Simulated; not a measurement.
Level of theory: DFT PBE, scalar-relativistic, plane waves, PAW, and for the lanthanide a 4f-in-core norm-conserving potential. All cells share a 690 eV cutoff and Γ-centred k meshes spaced at most about 0.3 Å⁻¹ (about 0.25 or finer for metals, 2π included). No spin polarisation.

Each guess is relaxed in cell and atoms at zero pressure, on a coarse mesh first where it starts far from rest and then on a converged one. The steps can't lower the symmetry of the start, but it can rise. Energies are static (0 K, no zero-point motion).

Two unrelaxed guesses for Sm2B2Rh:

Guess 1.

```xyz
5
Lattice="4.4346 0.0000 0.0000 -2.2173 3.8404 0.0000 0.0000 0.0000 4.7974" Properties=species:S:1:pos:R:3 pbc="T T T"
Sm    0.0000    2.5603    2.2452
Sm    2.2173    1.2801    2.5522
B     0.0000    2.5603    0.5910
B     2.2173    1.2801    4.2063
Rh    0.0000    0.0000    0.0000
```

Guess 2.

```xyz
5
Lattice="4.2469 0.0000 0.0000 -2.1235 3.6779 0.0000 0.0000 0.0000 6.5073" Properties=species:S:1:pos:R:3 pbc="T T T"
Sm    0.0000    2.4520    6.2971
Sm    2.1235    1.2260    6.2971
B     0.0000    0.0000    0.6680
B     0.0000    0.0000    4.2676
Rh    0.0000    0.0000    2.7271
```

Question: Where do they end, and which end is lower?

Answer: Guess 1 ends lower, by 0.92 eV/atom. Guess 1: P-3m1 at 16.3 Å³/atom → P-3m1 at 18.8 Å³/atom; Guess 2: P6mm at 20.3 Å³/atom → P6/mmm at 21.9 Å³/atom. Counting B atoms around Rh and Sm (those within 1.25 times the shortest such distance or 1.15 times the sum of covalent radii, 1.27 where that leaves under three), the end of guess 1 has Sm 4, Rh 6 and the end of guess 2 has Sm 6, Rh 2. The end of guess 2 holds B–B pairs (shortest 1.56 Å); in the end of guess 1 the shortest B–B distance is 2.45 Å. End of guess 1. Conventional cell: a = 3.688 Å, c = 7.999 Å. Around Sm lie 4 B at 2.70–2.86 Å and 3 Rh at 3.10 Å; B has 3 Rh at 2.21 Å, 3 B at 2.45 Å and 4 Sm at 2.70–2.86 Å; Rh is surrounded by 6 B at 2.21 Å and 6 Sm at 3.10 Å. End of guess 2. Conventional cell: a = 4.809 Å, c = 5.460 Å. Sm is surrounded by 3 Sm at 2.78 Å and 6 B at 2.88 Å; around B lie 1 B at 1.56 Å, 1 Rh at 1.95 Å and 6 Sm at 2.88 Å; Rh has 2 B at 1.95 Å.

Ends held by symmetry can be saddle points.

The lanthanide is trivalent by construction, without f bands, f moments or other valences.
